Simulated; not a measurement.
The elements of this relaxed trial crystal are hidden behind letters.

```
lattice vectors (Å)
   0.0000    3.8554    3.8554
   3.8554    0.0000    3.8554
   3.8554    3.8554    0.0000
fractional positions
X 0.5000 0.5000 0.5000
Z 0.0000 0.0000 0.0000
Z 0.2500 0.2500 0.2500
Z 0.7500 0.7500 0.7500
```

Level of theory: DFT PBE, scalar-relativistic, plane waves, PAW. Plane waves to 420 eV, a 10×10×10 mesh through Γ for the 4-atom cell and 0.10 eV Gaussian smearing; no spin polarisation.

```
Space group                                 : Fm-3m (No. 225)
Conventional cell                           : a = 7.711 Å
Volume per atom                             : 28.65 Å³
Density                                     : 6.83 g/cm³
Energy over the elements                    : −0.41 eV/atom
Gap on the 10×10×10 mesh of the 4-atom cell : 0 eV (a metal)
```

Energies are uncorrected and count from the elements' standard states at the same level.

Task: X is a d-block element of period 5 and Z is a p-block element of period 5. Which elements are they?

Result: X = Y, Z = Te, so the formula is YTe3, here in the BiF3 (D0_3) type. Density times volume gives a mean mass of 6.83 × 28.65/1.6605 = 117.8 u per atom, and this set has 117.9 u. Around Y lie 8 Te at 3.34 Å and 6 Te at 3.86 Å; Te on a site of symmetry m-3m is surrounded by 8 Te at 3.34 Å and 6 Y at 3.86 Å; Te on a site of symmetry -43m has 4 Te at 3.34 Å, 4 Y at 3.34 Å and 6 Te at 3.86 Å. Other sets within the hints have nearly the same mass, so mass alone doesn't settle it; this one was computed.

These runs have no spin–orbit coupling, which can matter for Te. The cell is a metal run without spin; a magnetic state may lie lower. Symmetry constrained the relaxation, so the result can be a saddle point.

Wall time of the runs with 4 atoms in the input, where recorded: PBE single point, 2 s; PBE cell relaxation (2 runs), 14 to 36 s each. They ran on one thread of Arm Neoverse V2. Launch command: `dft run input.yaml --threads 1 --pin off --max-ram 2048MiB --backend cpu --events-out ev --progress --plain --runs-dir out`. Each time covers all that its run computed. The hosts were shared with other jobs. The program was a development build.
